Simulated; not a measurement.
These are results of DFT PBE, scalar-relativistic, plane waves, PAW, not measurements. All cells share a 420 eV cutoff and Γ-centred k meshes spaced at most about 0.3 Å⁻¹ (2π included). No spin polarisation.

The zero of energy is the elements' standard structures at the same level; no fitted shifts are applied. The references include black phosphorus.

Temperature and zero-point effects are left out. Kohn–Sham gaps at this level usually fall short of measured ones. The reference form of P is held partly by dispersion forces, which this level lacks.

The competitors are the elements and 6 reference phases of this chemical system (from databases or known types: GaP, In3Ga, InGa, InGaP2, InP, InP3), relaxed at the same level; other known phases may be missing.

**Question.** Find a crystal containing In, Ga and P that lies within 0.1 eV/atom of the hull of database phases or under it, with a gap near 1.1 eV.

**Answer.** InGa₃P₄, space group P-4m2 (No. 115), at -0.367 eV/atom against the elements, with a gap of 1.11 eV on its mesh. In has 4 P at 2.54 Å; Ga on a site of symmetry 2mm is surrounded by 4 P at 2.39–2.40 Å; Ga on a site of symmetry -4m2 has 4 P at 2.40 Å; P on its first site has 2 Ga at 2.39 Å and 2 In at 2.54 Å; 1 more site not described.

```xyz
8
Lattice="3.9654 0.0000 0.0000 0.0000 3.9654 0.0000 0.0000 0.0000 11.2880" Properties=species:S:1:pos:R:3 pbc="T T T"
In    1.9827    1.9827    0.0000
Ga    0.0000    0.0000    8.3559
Ga    0.0000    0.0000    2.9322
Ga    1.9827    1.9827    5.6440
P     1.9827    0.0000    9.6980
P     0.0000    1.9827    1.5900
P     1.9827    0.0000    4.2889
P     0.0000    1.9827    6.9991
```

The lowest competing mixture:

```
phase      space group             source  share of atoms  ΔE_f (eV/atom)
  GaP  F-43m (No. 216)  Materials Project          0.7500          -0.432
  InP  F-43m (No. 216)  Materials Project          0.2500          -0.245
```

The candidate lies 18 meV/atom above it. The candidate matches no cell in the subsets of the Crystallography Open Database and the Materials Project at hand. Such a margin is small enough for a metastable phase. Checks: phonons real on a 2×2×1 q mesh, imaginary between its points (to 18i cm⁻¹, which can come from the interpolation). The answer needn't be unique; the calculation gave this one.
